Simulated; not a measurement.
All numbers below come from DFT PBE, scalar-relativistic, plane waves, PAW. Settings: cutoff 420 eV, Γ-centred meshes spaced at most about 0.3 Å⁻¹ (2π included), Gaussian smearing. No spin polarisation.

These are static total energies at zero pressure.

Question: Order these relaxed structures of Be2SeO4 by energy, lowest first, with the energy over the lowest of them.
A.

```cif
data_structure
_symmetry_space_group_name_H-M 'I-4'
_symmetry_Int_Tables_number 82
_cell_length_a 4.3371
_cell_length_b 4.3371
_cell_length_c 7.6942
_cell_angle_alpha 90.000
_cell_angle_beta 90.000
_cell_angle_gamma 90.000
_cell_volume 144.73
loop_
_atom_site_label
_atom_site_type_symbol
_atom_site_symmetry_multiplicity
_atom_site_Wyckoff_symbol
_atom_site_fract_x
_atom_site_fract_y
_atom_site_fract_z
_atom_site_occupancy
Be1 Be 2 c 0.00000 0.50000 0.25000 1
Be2 Be 2 b 0.50000 0.50000 0.00000 1
Se1 Se 2 a 0.00000 0.00000 0.00000 1
O1 O 8 g 0.24172 0.31568 0.12282 1
```

B.

```cif
data_structure
_symmetry_space_group_name_H-M 'P1'
_symmetry_Int_Tables_number 1
_cell_length_a 2.9720
_cell_length_b 4.4316
_cell_length_c 6.6680
_cell_angle_alpha 96.342
_cell_angle_beta 100.158
_cell_angle_gamma 93.323
_cell_volume 85.65
loop_
_atom_site_label
_atom_site_type_symbol
_atom_site_symmetry_multiplicity
_atom_site_Wyckoff_symbol
_atom_site_fract_x
_atom_site_fract_y
_atom_site_fract_z
_atom_site_occupancy
Be1 Be 1 a 0.29502 0.60912 0.65941 1
Be2 Be 1 a 0.64823 0.48620 0.32171 1
Se1 Se 1 a 0.14675 0.91566 0.07520 1
O1 O 1 a 0.12046 0.60759 0.22416 1
O2 O 1 a 0.75563 0.56709 0.56461 1
O3 O 1 a 0.43021 0.70147 0.89970 1
O4 O 1 a 0.60369 0.11288 0.25522 1
```

C.

```cif
data_structure
_symmetry_space_group_name_H-M 'P1'
_symmetry_Int_Tables_number 1
_cell_length_a 3.0251
_cell_length_b 4.7828
_cell_length_c 5.2274
_cell_angle_alpha 83.197
_cell_angle_beta 73.986
_cell_angle_gamma 88.722
_cell_volume 72.18
loop_
_atom_site_label
_atom_site_type_symbol
_atom_site_symmetry_multiplicity
_atom_site_Wyckoff_symbol
_atom_site_fract_x
_atom_site_fract_y
_atom_site_fract_z
_atom_site_occupancy
Be1 Be 1 a 0.93595 0.80907 0.08605 1
Be2 Be 1 a 0.66092 0.83705 0.64288 1
Se1 Se 1 a 0.36627 0.32884 0.42175 1
O1 O 1 a 0.09633 0.89977 0.77634 1
O2 O 1 a 0.81354 0.02346 0.32284 1
O3 O 1 a 0.45202 0.60403 0.14918 1
O4 O 1 a 0.67497 0.49779 0.60096 1
```

D.

```cif
data_structure
_symmetry_space_group_name_H-M 'Pmn2_1'
_symmetry_Int_Tables_number 31
_cell_length_a 5.7045
_cell_length_b 6.3618
_cell_length_c 4.5737
_cell_angle_alpha 90.000
_cell_angle_beta 90.000
_cell_angle_gamma 90.000
_cell_volume 165.99
loop_
_atom_site_label
_atom_site_type_symbol
_atom_site_symmetry_multiplicity
_atom_site_Wyckoff_symbol
_atom_site_fract_x
_atom_site_fract_y
_atom_site_fract_z
_atom_site_occupancy
Be1 Be 4 b 0.28049 0.64076 0.49325 1
Se1 Se 2 a 0.00000 0.78031 0.98086 1
O1 O 4 b 0.77231 0.61734 0.86565 1
O2 O 2 a 0.00000 0.71969 0.35709 1
O3 O 2 a 0.00000 0.23903 0.92825 1
```

Answer: B (0 meV/atom), D (37 meV/atom), C (74 meV/atom), A (171 meV/atom). Forms: B P1; D Pmn2_1; C P1; A I-4. Counting O atoms around Be and Se (those within 1.25 times the shortest such distance or 1.15 times the sum of covalent radii, 1.27 where that leaves under three; a plus sign parts nearer from farther groups; a slash parts the counts of unlike sites): B has Be 3/4, Se 3; D has Be 1+3, Se 3; C has Be 3+1/4, Se 2+1; A has Be 4, Se 4. Origin: A and D, invented; B and C, each invented, then shaken at random and relaxed again.

Weakly bound directions are ill-defined at this level, which has no dispersion term (Pmn2_1), and this can change margins and order among such cells. Cells relaxed within their symmetry can be saddle points. Some candidate types were left out of the draw beforehand, so a known form may be missing.
